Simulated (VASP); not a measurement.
# AlFe in VASP: relaxation of the atoms with PBE

Aim: the relaxation of the atoms of AlFe with PBE.

Everything below comes from runs of VASP 6.6.1. Logs are shortened: lines on timing, memory, paths and dates and some standing lists are left out, and cuts for length are marked.

## (1) The structure

The cell holds a slab with vacuum, 18 atoms: a = 2.868 Å, b = 4.056 Å, c = 30.225 Å, α = 90.00°, β = 90.00°, γ = 90.00°.

The cell was built by a generator and needn't be a form met in nature.

## (2) Relaxation of the atoms, PBE

File INCAR:

```
PREC = Accurate
ENCUT = 520
EDIFF = 1E-6
ISMEAR = 1
SIGMA = 0.1
LREAL = F
LASPH = T
NELM = 120
ALGO = Normal
ISIF = 2
LWAVE = F
LCHARG = F
LDIPOL = T
IDIPOL = 3
DIPOL = 0.5 0.5 0.500
GGA = PE
IBRION = 2
NSW = 90
EDIFFG = -0.01
KPAR = 4
```

File KPOINTS:

```
regular mesh
0
Gamma
  13 10 1
```

File POSCAR:

```
AlFe
1.0
    2.8682400000      0.0000000000      0.0000000000
    0.0000000000      4.0563038900      0.0000000000
    0.0000000000      0.0000000000     30.2252499000
Fe Al
9 9
Direct
    0.0000000000      0.0000000000      0.2315944500
    0.0000000000      0.5000000000      0.2986962500
    0.0000000000      0.0000000000      0.3657980600
    0.0000000000      0.5000000000      0.4328965200
    0.0000000000      0.0000000000      0.4999983300
    0.0000000000      0.5000000000      0.5671001400
    0.0000000000      0.0000000000      0.6342019400
    0.0000000000      0.5000000000      0.7013037500
    0.0000000000      0.0000000000      0.7684055500
    0.5000000000      0.5000000000      0.2315944500
    0.5000000000      0.0000000000      0.2986962500
    0.5000000000      0.5000000000      0.3657980600
    0.5000000000      0.0000000000      0.4328965200
    0.5000000000      0.5000000000      0.4999983300
    0.5000000000      0.0000000000      0.5671001400
    0.5000000000      0.5000000000      0.6342019400
    0.5000000000      0.0000000000      0.7013037500
    0.5000000000      0.5000000000      0.7684055500
```

Potentials or basis: VASP PAW PBE potentials, release 64 (Fe, Al).

Launch:

```sh
> cat potpaw_PBE.64/Fe/POTCAR potpaw_PBE.64/Al/POTCAR > POTCAR
> mpirun -np 4 vasp_std > vasp.out
```

OUTCAR:

```text
PREC = Accurate
   ENCUT = 520
   EDIFF = 1E-6
   ISMEAR = 1
   LREAL = F
   LASPH = T
   NELM = 120
   ISIF = 2
   GGA = PE
   IBRION = 2
   NSW = 90
   EDIFFG = -0.01

 ion  position               nearest neighbor table
   1  0.000  0.000  0.232-  10 2.48  10 2.48  10 2.48  10 2.48  11 2.48  11 2.48   2 2.87   2 2.87

   2  0.000  0.500  0.299-  11 2.48  11 2.48  11 2.48  11 2.48  10 2.48  10 2.48  12 2.48  12 2.48
                             1 2.87   1 2.87   3 2.87   3 2.87
   3  0.000  0.000  0.366-  13 2.48  13 2.48  12 2.48  12 2.48  12 2.48  12 2.48  11 2.48  11 2.48
                             4 2.87   4 2.87   2 2.87   2 2.87
   4  0.000  0.500  0.433-  12 2.48  12 2.48  13 2.48  13 2.48  13 2.48  13 2.48  14 2.48  14 2.48
                             3 2.87   3 2.87   5 2.87   5 2.87
   5  0.000  0.000  0.500-  14 2.48  14 2.48  14 2.48  14 2.48  13 2.48  13 2.48  15 2.48  15 2.48
                             4 2.87   4 2.87   6 2.87   6 2.87
   6  0.000  0.500  0.567-  15 2.48  15 2.48  15 2.48  15 2.48  16 2.48  16 2.48  14 2.48  14 2.48
                             7 2.87   7 2.87   5 2.87   5 2.87
   7  0.000  0.000  0.634-  16 2.48  16 2.48  16 2.48  16 2.48  15 2.48  15 2.48  17 2.48  17 2.48
                             6 2.87   6 2.87   8 2.87   8 2.87
   8  0.000  0.500  0.701-  17 2.48  17 2.48  17 2.48  17 2.48  18 2.48  18 2.48  16 2.48  16 2.48
                             9 2.87   9 2.87   7 2.87   7 2.87
   9  0.000  0.000  0.768-  18 2.48  18 2.48  18 2.48  18 2.48  17 2.48  17 2.48   8 2.87   8 2.87
[... 4 lines left out ...]
                            10 2.87  10 2.87  12 2.87  12 2.87
  12  0.500  0.500  0.366-   4 2.48   4 2.48   3 2.48   3 2.48   3 2.48   3 2.48   2 2.48   2 2.48
                            13 2.87  13 2.87  11 2.87  11 2.87
  13  0.500  0.000  0.433-   3 2.48   3 2.48   4 2.48   4 2.48   4 2.48   4 2.48   5 2.48   5 2.48
                            12 2.87  12 2.87  14 2.87  14 2.87
  14  0.500  0.500  0.500-   5 2.48   5 2.48   5 2.48   5 2.48   4 2.48   4 2.48   6 2.48   6 2.48
                            13 2.87  13 2.87  15 2.87  15 2.87
  15  0.500  0.000  0.567-   6 2.48   6 2.48   6 2.48   6 2.48   7 2.48   7 2.48   5 2.48   5 2.48
                            16 2.87  16 2.87  14 2.87  14 2.87
  16  0.500  0.500  0.634-   7 2.48   7 2.48   7 2.48   7 2.48   6 2.48   6 2.48   8 2.48   8 2.48
                            15 2.87  15 2.87  17 2.87  17 2.87
  17  0.500  0.000  0.701-   8 2.48   8 2.48   8 2.48   8 2.48   9 2.48   9 2.48   7 2.48   7 2.48
                            18 2.87  18 2.87  16 2.87  16 2.87
  18  0.500  0.500  0.768-   9 2.48   9 2.48   9 2.48   9 2.48   8 2.48   8 2.48  17 2.87  17 2.87

  LATTYP: Found a simple orthorhombic cell.
 ALAT       =     2.8682400000
 B/A-ratio  =     1.4142135560
 C/A-ratio  =    10.5379082294

  Lattice vectors:

 A1 = (   2.8682400000,   0.0000000000,   0.0000000000)
 A2 = (   0.0000000000,   4.0563038900,   0.0000000000)
 A3 = (   0.0000000000,   0.0000000000,  30.2252499000)

Analysis of symmetry for initial positions (statically):
=====================================================================
 Subroutine PRICEL returns:
 Original cell was already a primitive cell.

 Routine SETGRP: Setting up the symmetry group for a
 simple orthorhombic supercell.

 Subroutine GETGRP returns: Found  8 space group operations
 (whereof  8 operations were pure point group operations)
 out of a pool of  8 trial point group operations.

The static configuration has the point symmetry D_2h.

Analysis of symmetry for dynamics (positions and initial velocities):
=====================================================================
 Subroutine PRICEL returns:
 Original cell was already a primitive cell.

 Routine SETGRP: Setting up the symmetry group for a
 simple orthorhombic supercell.

 Subroutine GETGRP returns: Found  8 space group operations
 (whereof  8 operations were pure point group operations)
 out of a pool of  8 trial point group operations.

The dynamic configuration has the point symmetry D_2h.

 Subroutine INISYM returns: Found  8 space group operations
 (whereof  8 operations are pure point group operations),
 and found     1 'primitive' translations

----------------------------------------------------------------------------------------

                                     Primitive cell

  volume of cell :     351.6543

  direct lattice vectors                    reciprocal lattice vectors
     2.868240000  0.000000000  0.000000000     0.348645859  0.000000000  0.000000000
     0.000000000  4.056303890  0.000000000     0.000000000  0.246529853  0.000000000
     0.000000000  0.000000000 30.225249900     0.000000000  0.000000000  0.033084921

  length of vectors
     2.868240000  4.056303890 30.225249900     0.348645859  0.246529853  0.033084921

  position of ions in fractional coordinates (direct lattice)
     0.000000000  0.000000000  0.231594450
     0.000000000  0.500000000  0.298696250
     0.000000000  0.000000000  0.365798060
     0.000000000  0.500000000  0.432896520
     0.000000000  0.000000000  0.499998330
     0.000000000  0.500000000  0.567100140
[... 10 lines left out ...]
     0.500000000  0.000000000  0.701303750
     0.500000000  0.500000000  0.768405550

  ion indices of the primitive-cell ions
   primitive index   ion index
                 1           1
                 2           2
                 3           3
                 4           4
[... 32 lines left out ...]

  Shift w.r.t. Gamma in fractional coordinates (k-lattice)
     0.000000000  0.000000000  0.000000000

 Subroutine IBZKPT returns following result:
 ===========================================

 Found     42 irreducible k-points:

 Following reciprocal coordinates:
            Coordinates               Weight
  0.000000  0.000000  0.000000      1.000000
  0.076923  0.000000  0.000000      2.000000
  0.153846  0.000000  0.000000      2.000000
  0.230769  0.000000  0.000000      2.000000
  0.307692  0.000000  0.000000      2.000000
  0.384615  0.000000  0.000000      2.000000
[... 16 lines left out ...]
  0.076923  0.300000  0.000000      4.000000
  0.153846  0.300000  0.000000      4.000000
 [... further k-points ...]
   k-points           NKPTS =     42   k-points in BZ     NKDIM =     42   number of bands    NBANDS=     59
   number of dos      NEDOS =    301   number of ions     NIONS =     18
   total plane-waves  NPLWV = 172800
   dimension x,y,z NGX =    24 NGY =   30 NGZ =  240
   dimension x,y,z NGXF=    48 NGYF=   60 NGZF=  480
   ions per type =               9   9
   NGX,Y,Z   is equivalent  to a cutoff of  13.91, 12.30, 13.20 a.u.
   NGXF,Y,Z  is equivalent  to a cutoff of  27.82, 24.59, 26.40 a.u.
 SYSTEM =  unknown system
   PREC   = accura    normal or accurate (medium, high low for compatibility)
   ISTART =      0    job   : 0-new  1-cont  2-samecut
   ICHARG =      2    charge: 1-file 2-atom 10-const
   ISPIN  =      1    spin polarized calculation?
   LNONCOLLINEAR =      F non collinear calculations
   LSORBIT =      F    spin-orbit coupling
   LASPH  =      T    aspherical Exc in radial PAW
   ENCUT  =  520.0 eV  38.22 Ry    6.18 a.u.   5.33  7.54 56.20*2*pi/ulx,y,z
   NELM   =    120;   NELMIN=  2; NELMDL= -5     # of ELM steps
   EDIFF  = 0.1E-05   stopping-criterion for ELM
   LREAL  =      F    real-space projection
   EDIFFG = -.1E-01   stopping-criterion for IOM
   NSW    =     90    number of steps for IOM
   IBRION =      2    ionic relax: 0-MD 1-quasi-New 2-CG
   NFREE  =      1    steps in history (QN), initial steepest desc. (CG)
   ISIF   =      2    stress and relaxation
   ISYM   =      2    0-nonsym 1-usesym 2-fastsym
   POTIM  = 0.5000    time-step for ionic-motion
   TEBEG  =    0.0;   TEEND  =   0.0 temperature during run
   PSTRESS=    0.0 pullay stress
   NELECT =      99.0000    total number of electrons
   NUPDOWN=      -1.0000    fix difference up-down
   EMIN   =  10.00;   EMAX   =-10.00  energy-range for DOS
   EFERMI =   0.00;   METHOD = LEGACY
   ISMEAR =     1;   SIGMA  =   0.10  broadening in eV -4-tet -1-fermi 0-gaus
   EFERMI_NEDOS =   21; number of points for ismear=-14 and -15
   IALGO  =     38    algorithm
   IMIX   =      4    mixing-type and parameters
     AMIX     =   0.40;   BMIX     =  1.00
     AMIX_MAG =   1.60;   BMIX_MAG =  1.00
  volume/ion in A,a.u.               =      19.54       131.84
  Fermi-wavevector in a.u.,A,eV,Ry     =   1.072954  2.027590 15.663451  1.151231
  Thomas-Fermi vector in A             =   2.208740
   LORBIT       =      0    0 simple, 1 ext, 2 COOP (PROOUT), +10 PAW based schemes
   GGA     = PE    functional components
   LHFCALC =     F    Hartree Fock is set to
   AEXX    =    0.0000 exact exchange contribution
   IVDW    =     0    specifies the selected vdW correction
   LEPSILON=     F    determine dielectric tensor
   LRPA    =     F    only Hartree local field effects (RPA)
 conjugate gradient relaxation of ions
 non-spin polarized calculation
 Methfessel and Paxton  Order N= 1 SIGMA  =   0.10
  energy-cutoff  :      520.00
  volume of cell :      351.65
 maximum number of plane-waves:      9523
 NGX is ok and might be reduce to    24
   NGX = 11   NGY = 15   NGZ =113

--------------------------------------- Ionic step        1  -------------------------------------------

 number of electron      98.9999971 magnetization

 Free energy of the ion-electron system (eV)
  ---------------------------------------------------
  ext. energy  EPLUGINS =         0.00000000
  ---------------------------------------------------
  free energy    TOTEN  =      -110.07398688 eV

  energy without entropy =     -110.07051041  energy(sigma->0) =     -110.07282806

------------------------ aborting loop because EDIFF is reached ----------------------------------------

  FORCE on cell =-STRESS in cart. coord.  units (eV):
  Direction    XX          YY          ZZ          XY          YZ          ZX
  --------------------------------------------------------------------------------------
  -------------------------------------------------------------------------------------
  Total       -3.9729800     -3.2204679     -0.3994897     -0.0000000      0.0000000      0.0000000
  in kB      -18.1013551    -14.6728231     -1.8201213     -0.0000000      0.0000000      0.0000000
  external PRESSURE =     -11.5314331 kB  Pullay stress =       0.0000000 kB
[... 137 lines left out ...]
  FREE ENERGIE OF THE ION-ELECTRON SYSTEM (eV)
  ---------------------------------------------------
  free  energy   TOTEN  =      -110.0852752813 eV

  energy  without entropy=     -110.0807050275  energy(sigma->0) =     -110.08375186

[... ionic steps 4 to 7 ...]

--------------------------------------- Ionic step        8  -------------------------------------------

 number of electron      98.9999973 magnetization

------------------------ aborting loop because EDIFF is reached ----------------------------------------
[... 99 lines left out ...]
--------------------------------------- Ionic step       10  -------------------------------------------

 number of electron      98.9999974 magnetization

 dipolmoment           0.000000      0.000000      0.001033 electrons x Angstroem

 Free energy of the ion-electron system (eV)
  ---------------------------------------------------
  ext. energy  EPLUGINS =         0.00000000
  ---------------------------------------------------
  free energy    TOTEN  =      -110.09051586 eV

  energy without entropy =     -110.08641511  energy(sigma->0) =     -110.08914895

 E-fermi :   3.0428     XC(G=0):  -8.0360

 val. band max:        3.0415282852   @ k =   0.3846   0.3000   0.0000
 cond. band min:       3.0469073294   @ k =   0.1538   0.3000   0.0000
 fundamental gap:      0.0053790442
 Fermi energy:         3.0427821597

 k-point     1 :       0.0000    0.0000    0.0000
  band No.  band energies     occupation
      1      -7.1754      2.00000
      2      -6.8662      2.00000
      3      -6.3532      2.00000
      4      -5.6505      2.00000
      5      -4.8231      2.00000
      6      -3.8978      2.00000
[... 1477 lines left out ...]
     58       4.4531     -0.00000
     59       4.6520     -0.00000

 [... further k-points ...]

------------------------ aborting loop because EDIFF is reached ----------------------------------------

 vacuum level on the upper side and lower side of the slab       (xc-potential included)        -0.117        -0.131

  FORCE on cell =-STRESS in cart. coord.  units (eV):
  Direction    XX          YY          ZZ          XY          YZ          ZX
  --------------------------------------------------------------------------------------
  -------------------------------------------------------------------------------------
  Total       -4.2659334     -3.0615520     -0.0071525     -0.0000000      0.0000000      0.0000000
  in kB      -19.4360845    -13.9487839     -0.0325875     -0.0000000      0.0000000      0.0000000
  external PRESSURE =     -11.1391520 kB  Pullay stress =       0.0000000 kB
[... 33 lines left out ...]
  FREE ENERGIE OF THE ION-ELECTRON SYSTEM (eV)
  ---------------------------------------------------
  free  energy   TOTEN  =      -110.0905158638 eV

  energy  without entropy=     -110.0864151107  energy(sigma->0) =     -110.08914895

 reached required accuracy - stopping structural energy minimisation

 vacuum level on the upper side and lower side of the slab         7.609         7.593
```

It took 35 min on 4 MPI ranks of Intel Xeon 6975P-C (Granite Rapids), shared host; peak memory 0.91 GiB.

What came out:

```yaml
Free_energy: -110.0905 eV
Energy_gained_by_relaxing: 0.9 meV/atom
Ionic_steps: 10
Largest_force_after_relaxing: 0.005 eV/Å
Band_gap_on_the_k_mesh: none (metal or under the smearing width)
```

Forces on the atoms (eV/Å):
```
Fe   0.000  0.000  0.002
Fe   0.000  0.000 -0.001
Fe   0.000  0.000  0.001
Fe   0.000  0.000  0.001
Fe   0.000  0.000  0.000
Fe   0.000  0.000 -0.001
Fe   0.000  0.000 -0.001
Fe   0.000  0.000  0.001
Fe   0.000  0.000 -0.002
Al   0.000  0.000  0.003
Al   0.000  0.000 -0.002
Al   0.000  0.000 -0.003
Al   0.000  0.000 -0.005
Al   0.000  0.000  0.000
Al   0.000  0.000  0.005
Al   0.000  0.000  0.003
Al   0.000  0.000  0.002
Al   0.000  0.000 -0.003
```

The path:
| step | energy change (eV) | largest force (eV/Å) | pressure (GPa) |
| --- | --- | --- | --- |
| 1 | 0.0000 | 0.1884 | -1.15 |
| 2 | -0.0070 | 0.1373 | -1.14 |
| 3 | -0.0113 | 0.0985 | -1.12 |
| 4 | -0.0133 | 0.0545 | -1.10 |
| 5 | -0.0138 | 0.0685 | -1.10 |
| 6 | -0.0149 | 0.0371 | -1.10 |
| 7 | -0.0154 | 0.0505 | -1.11 |
| 8 | -0.0161 | 0.0289 | -1.12 |
| 9 | -0.0163 | 0.0308 | -1.12 |
| 10 | -0.0165 | 0.0051 | -1.11 |

Final structure:
```xyz
18
Lattice="2.8682 0.0000 0.0000 0.0000 4.0563 0.0000 0.0000 0.0000 30.2252" Properties=species:S:1:pos:R:3 pbc="T T T"
Fe    2.8682    0.0000    7.0502
Fe    0.0000    2.0282    9.0163
Fe    2.8682    0.0000   11.0596
Fe    2.8682    2.0282   13.0790
Fe    0.0000    0.0000   15.1126
Fe    0.0000    2.0282   17.1462
Fe    0.0000    4.0563   19.1656
Fe    2.8682    2.0282   21.2090
Fe    0.0000    0.0000   23.1750
Al    1.4341    2.0282    6.9508
Al    1.4341    0.0000    9.0525
Al    1.4341    2.0282   11.0491
Al    1.4341    0.0000   13.0862
Al    1.4341    2.0282   15.1126
Al    1.4341    0.0000   17.1390
Al    1.4341    2.0282   19.1761
Al    1.4341    0.0000   21.1728
Al    1.4341    2.0282   23.2744
```

Spin polarisation is off, so any magnetic state and its effect on volume and gap are missing.
